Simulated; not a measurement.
All numbers below come from DFT PBE, scalar-relativistic, plane waves, PAW. Settings: cutoff 420 eV, Γ-centred meshes spaced at most about 0.3 Å⁻¹ (2π included), Gaussian smearing. No spin polarisation.

All energies are static (0 K, no zero-point motion).

Two relaxed structures of ScGa₂As₃:

A.

```
CELL_PARAMETERS angstrom
-2.05298 6.27941 2.96771
2.05298 -6.27941 2.96771
2.05298 6.27941 -2.96771
ATOMIC_POSITIONS crystal
Sc 0.00077 0.00077 0.00000
Ga 0.66708 0.99711 0.66997
Ga 0.32714 0.99711 0.33003
As 0.56630 0.73950 0.82681
As 0.91269 0.73950 0.17319
As 0.27602 0.77602 0.50000
```

B.

```
CELL_PARAMETERS angstrom
-2.06000 2.06000 8.99490
2.06000 -2.06000 8.99490
2.06000 2.06000 -8.99490
ATOMIC_POSITIONS crystal
Sc 0.00000 0.00000 0.00000
Ga 0.67085 0.67085 0.00000
Ga 0.32915 0.32915 0.00000
As 0.09161 0.59161 0.50000
As 0.40839 0.90839 0.50000
As 0.75000 0.25000 0.50000
```

Problem. Which is lower in energy, and by how much?

Solution. B is lower, by 4 meV/atom. A has Sc and Ga ordered on zinc blende sites, space group Imm2 (No. 44), 25.5 Å³/atom and a gap of 1.13 eV on its mesh; B has Sc and Ga ordered on zinc blende sites, space group I-4m2 (No. 119), 25.4 Å³/atom and a gap of 0.41 eV. In A, Sc is surrounded by 4 As at 2.62–2.67 Å; around Ga lie 4 As at 2.49–2.51 Å; around As on a site of symmetry m lie 3 Ga at 2.49–2.51 Å and 1 Sc at 2.67 Å; 1 more site not described. In B, around Sc lie 4 As at 2.64 Å; Ga is surrounded by 4 As at 2.50–2.51 Å; around As on a site of symmetry 2mm lie 2 Ga at 2.51 Å and 2 Sc at 2.64 Å; 1 more site not described. Both come from invented guesses. The lowest form computed isn't among them: it has Sc and Ga ordered on wurtzite sites, space group Cmc2_1 (No. 36), 25.4 Å³/atom and lies 5 meV/atom below the best shown.

Kohn–Sham gaps at this level usually fall short of measured ones. Cells relaxed within their symmetry can be saddle points. Some candidate types were left out of the draw beforehand, so a known form may be missing.
